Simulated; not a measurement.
A single-point calculation of In4Sb3N, ordered on the zincblende lattice (R3m) with 8 atoms a cell with a plane-wave code, at the level HSE06. Cell and atoms come from a relaxation with r2SCAN.

Input (YAML):
```yaml
crystal:
  lattice:
    - [2.1885861024, 1.2635807753, 14.4815745966]
    - [-2.1885861024, 1.2635807753, 14.4815745966]
    - [0.0, -2.5271615507, 14.4815745966]
  atoms:
    - { symbol: "N", position: [-0.0005341301, -0.0005341301, -0.0005341301] }
    - { symbol: Sb, position: [0.7421874729, 0.7421874729, 0.7421874729] }
    - { symbol: Sb, position: [0.4992317692, 0.4992317692, 0.4992317692] }
    - { symbol: Sb, position: [0.2562803651, 0.2562803651, 0.2562803651] }
    - { symbol: In, position: [0.6762941927, 0.6762941927, 0.6762941927] }
    - { symbol: In, position: [0.4343833856, 0.4343833856, 0.4343833856] }
    - { symbol: In, position: [0.1919192694, 0.1919192694, 0.1919192694] }
    - { symbol: In, position: [0.9502376753, 0.9502376753, 0.9502376753] }
kpoints:
  mp_grid: { grid: [4, 4, 4] }
  band_path:
    path:
      - [0.0, 0.0, 0.0]
      - [-0.5, -0.5, -0.5]
      - [-0.5, -0.1717422176, -0.8282577824]
      - [-0.1717422176, 0.1717422176, -0.5]
      - [0.0, 0.0, -0.5]
      - [0.0, 0.3358711088, -0.3358711088]
      - [-0.3358711088, 0.0, -0.6641288912]
      - [-0.5, 0.0, -0.5]
      - [0.0, 0.1007613326, -0.1007613326]
    npoints: 1
hamiltonian:
  xc: hse06
scf:
  occupations: { method: fermi_dirac, width: 0.02 }
  n_extra_bands: 6
output:
  forces: true
  stress: true
  eigenvalues: true
```

Run as `dft run input.yaml --threads 4 --pin off --max-ram 6451MiB --backend cpu --events-out ev --progress --plain --runs-dir out`.

Q: It ran on 4 threads of Arm Neoverse V1 (shared host), load about 0.3 per core. About how long did it take, and how much host memory at the peak?

A: About 8.4 min, with a peak of 5.5 GiB.

Main lines of the log:
```
Functional definition: HSE06
Crystal: 8 atoms, lattice volume = 240.289 Å³
Basis set: ecut = 420 eV, 4747 PW (Γ), FFT grids on a1−a3, a2−a3, a3
Bands: 57, of which v1, the nominal top of the filled ones, is band 51 counted from 1 (50 counted from 0)
Symmetry: 6 space group operations
Space group: R3m (ITA 160)
k-points: 13 of 64 (time reversal used)
[warm-up without exact exchange]
SCF iter   1: HF=-42227.049720 eV  Δρ=2.45e-3  dr2=1.04e-1
SCF iter   2: HF=-42227.046672 eV  Δρ=1.29e-3  dr2=4.79e-2
SCF iter   3: HF=-42227.044151 eV  Δρ=1.03e-3  dr2=2.52e-2
SCF iter   4: HF=-42227.042666 eV  Δρ=4.79e-4  dr2=5.42e-3
SCF iter   5: HF=-42227.042452 eV  Δρ=2.14e-4  dr2=2.07e-3
SCF iter   6: HF=-42227.042411 eV  Δρ=1.34e-4  dr2=1.72e-4
SCF iter   7: HF=-42227.042428 eV  Δρ=5.79e-5  dr2=4.08e-5
SCF iter   8: HF=-42227.042437 eV  Δρ=2.90e-5  dr2=7.43e-6
SCF iter   9: HF=-42227.042438 eV  Δρ=1.41e-5  dr2=1.46e-6
SCF iter  10: HF=-42227.042438 eV  Δρ=6.76e-6  dr2=3.02e-7
SCF iter  11: HF=-42227.042438 eV  Δρ=3.21e-6  dr2=7.71e-8
SCF iter  12: HF=-42227.042438 eV  Δρ=1.99e-6  dr2=1.97e-8
SCF iter  13: HF=-42227.042438 eV  Δρ=1.94e-6  dr2=1.99e-8
SCF iter  14: HF=-42227.042438 eV  Δρ=5.00e-7  dr2=1.51e-9
SCF iter  15: HF=-42227.042438 eV  Δρ=2.77e-7  dr2=5.55e-10
SCF 1 converged in 15 iterations: F = -42227.042438 eV  dr2 = 5.55e-10
[exact exchange on]
Exchange kernel: α = 0.2500, screened, ω = 0.2079 Å⁻¹, Wigner–Seitz truncation, v(0) = 1041.5142 eV·Å³, q-mesh 4×4×4
SCF iter   1: HF=-42255.415374 eV  Δρ=6.45e-3  dr2=1.12e-1
SCF iter   2: HF=-42255.401953 eV  Δρ=3.33e-3  dr2=4.95e-2
SCF iter   3: HF=-42255.394227 eV  Δρ=8.47e-4  dr2=1.35e-2
SCF iter   4: HF=-42255.431253 eV  Δρ=1.20e-3  dr2=1.89e-2
SCF iter   5: HF=-42255.429178 eV  Δρ=3.88e-4  dr2=4.41e-3
SCF iter   6: HF=-42255.428905 eV  Δρ=2.10e-4  dr2=1.14e-3
SCF iter   7: HF=-42255.430151 eV  Δρ=2.07e-4  dr2=5.63e-4
SCF iter   8: HF=-42255.430103 eV  Δρ=5.38e-5  dr2=7.44e-5
SCF iter   9: HF=-42255.430208 eV  Δρ=8.13e-5  dr2=4.89e-5
SCF iter  10: HF=-42255.430203 eV  Δρ=2.00e-5  dr2=1.73e-5
SCF 2 stopped early in 10 iterations: F = -42255.430193 eV  dr2 = 1.73e-5
hybrid outer 1: dexx = +4.339e-2 eV, tail = 1.41e-4 eV
SCF iter   1: HF=-42255.429438 eV  Δρ=5.49e-5  dr2=3.69e-5
SCF iter   2: HF=-42255.429438 eV  Δρ=3.11e-5  dr2=6.78e-6
SCF iter   3: HF=-42255.429437 eV  Δρ=1.34e-5  dr2=3.02e-6
SCF iter   4: HF=-42255.429437 eV  Δρ=5.98e-6  dr2=1.36e-6
SCF iter   5: HF=-42255.429439 eV  Δρ=8.89e-6  dr2=6.02e-7
SCF iter   6: HF=-42255.429439 eV  Δρ=4.06e-6  dr2=1.18e-7
SCF iter   7: HF=-42255.429439 eV  Δρ=2.46e-6  dr2=1.34e-7
SCF iter   8: HF=-42255.429439 eV  Δρ=1.72e-6  dr2=8.36e-8
SCF iter   9: HF=-42255.429439 eV  Δρ=8.02e-7  dr2=2.18e-8
SCF iter  10: HF=-42255.429439 eV  Δρ=4.35e-7  dr2=1.78e-9
SCF iter  11: HF=-42255.429439 eV  Δρ=4.56e-7  dr2=9.81e-10
SCF 3 converged in 11 iterations: F = -42255.429439 eV  dr2 = 9.81e-10
hybrid outer 2: dexx = +2.433e-6 eV, tail = 2.94e-8 eV, Δε = 3.52e-3 eV, ΔF = 6.99e-3 eV/Å
NSCF: frozen V_eff on 9 k-points
hybrid SCF converged: 2 outer / 21 inner (+15 warm-up)
Free energy (F): -42255.429439 eV
Internal energy: -42255.424532 eV  (E = F + TS)
E sigma→0 (E₀):  -42255.426986 eV
Entropy (-TS):   -0.004907 eV (-0.613 meV/atom)
Fermi energy:    7.534743 eV
--- Forces (eV/Å), atoms counted from 1 ---
  atom   1  N       0.00000      0.00000    -0.10137
  atom   2  Sb      0.00000      0.00000    -0.00198
  atom   3  Sb      0.00000      0.00000      0.03456
  atom   4  Sb      0.00000      0.00000      0.06886
  atom   5  In      0.00000      0.00000      0.20340
  atom   6  In      0.00000      0.00000    -0.06318
  atom   7  In      0.00000      0.00000    -0.03983
  atom   8  In      0.00000      0.00000    -0.10052
--- Stress (GPa, compression-positive) ---
        0.033364       0.000000       0.000000
        0.000000       0.033364       0.000000
        0.000000       0.000000      -0.657214
  P = ⅓ Tr σ = -0.1968 GPa (-1.968 kbar)
--- Band table (eV; the first three rows and the last of 13) ---
  k-point 0: bands = […, 6.4878, 6.7439, 6.7439, 7.1237, 7.1237, 7.5758, 7.5758, 9.2085, 9.5103, 9.7935, …]
  k-point 1: bands = […, 4.6342, 5.3003, 5.8276, 6.0287, 6.4310, 6.7784, 7.5837, 9.5744, 9.6952, 10.2191, …]
  k-point 2: bands = […, 4.2696, 4.9584, 5.0461, 5.2102, 5.8777, 6.2176, 8.2542, 9.1498, 9.4089, 9.6481, …]
  k-point 12: bands = […, 6.7142, 6.7142, 6.9697, 7.2075, 7.2075, 7.5156, 7.5156, 8.9758, 9.5274, 9.7214, …]
```

The rows of the band table are 0: (0, 0, 0) = Γ, 1: (0, 0, 1/4), 2: (0, 0, -1/2) = L, 12: (-1/2, -1/2, -1/2) = T.

Levels at the listed points, from bands.tsv (eV from the Fermi energy, bands near the gap, counted from 0):
```tsv
# k_distance	band_46	band_47	band_48	band_49	band_50	band_51	band_52	band_53	band_54
# fermi_ev = 7.534739
# [0, 0, 0] at k_distance = 0.000000
# [-0.5, -0.5, -0.5] at k_distance = 0.216937
# [-0.5, -0.1717422176, -0.8282577824] at k_distance = 1.159329
# [-0.1717422176, 0.1717422176, -0.5] at k_distance = 1.306139
# [0, 0, -0.5] at k_distance = 1.799192
# [0, 0.3358711088, -0.3358711088] at k_distance = 2.286749
# [-0.3358711088, 0, -0.6641288912] at k_distance = 2.431924
# [-0.5, 0, -0.5] at k_distance = 2.903119
# [0, 0.1007613326, -0.1007613326] at k_distance = 3.516464
# levels_relative_to = fermi_ev
0.000	-0.791	-0.791	-0.411	-0.411	0.041	0.041	1.674	1.976	2.259
0.217	-0.821	-0.565	-0.327	-0.327	-0.019	-0.019	1.441	1.993	2.187
1.159	-3.546	-2.865	-2.654	-2.401	-2.116	1.859	2.088	2.156	2.570
1.306	-3.546	-2.865	-2.654	-2.401	-2.116	1.859	2.088	2.156	2.570
1.799	-2.576	-2.489	-2.325	-1.657	-1.317	0.719	1.615	1.874	2.113
2.287	-3.530	-2.877	-2.659	-2.398	-2.104	1.866	2.008	2.261	2.527
2.432	-3.530	-2.877	-2.659	-2.398	-2.104	1.866	2.008	2.261	2.527
2.903	-2.962	-2.245	-1.826	-1.722	-1.215	0.365	1.337	1.619	2.159
3.516	-1.846	-1.488	-1.263	-0.932	-0.556	-0.306	2.424	2.990	3.285
```
In order the rows are Γ, T, H₂, H₀, L, S₀, S₂, F, Γ–S₀ (0.30).

With HSE06 the bands overlap by 0.35 eV (counted from 1, band 51 peaks at Γ and band 52 bottoms out at Γ–S₀ (0.30 of the way from Γ)): no gap. (A hybrid can keep a metallic filling that it started from; no other start was tried.) The mean pressure at these positions is -0.2 GPa, compression counted positive. (The program warns that its thresholds are loose for a hybrid's stress.) The largest force is 0.20 eV/Å.

Spin-unpolarised throughout. Whether this structure exists isn't addressed.

No spin-orbit coupling is included; it can move band edges with weight on the heavy atoms by tenths of an eV.

Where bands overlap, v1 and c1 are numbered by the electron count and aren't everywhere filled or empty.
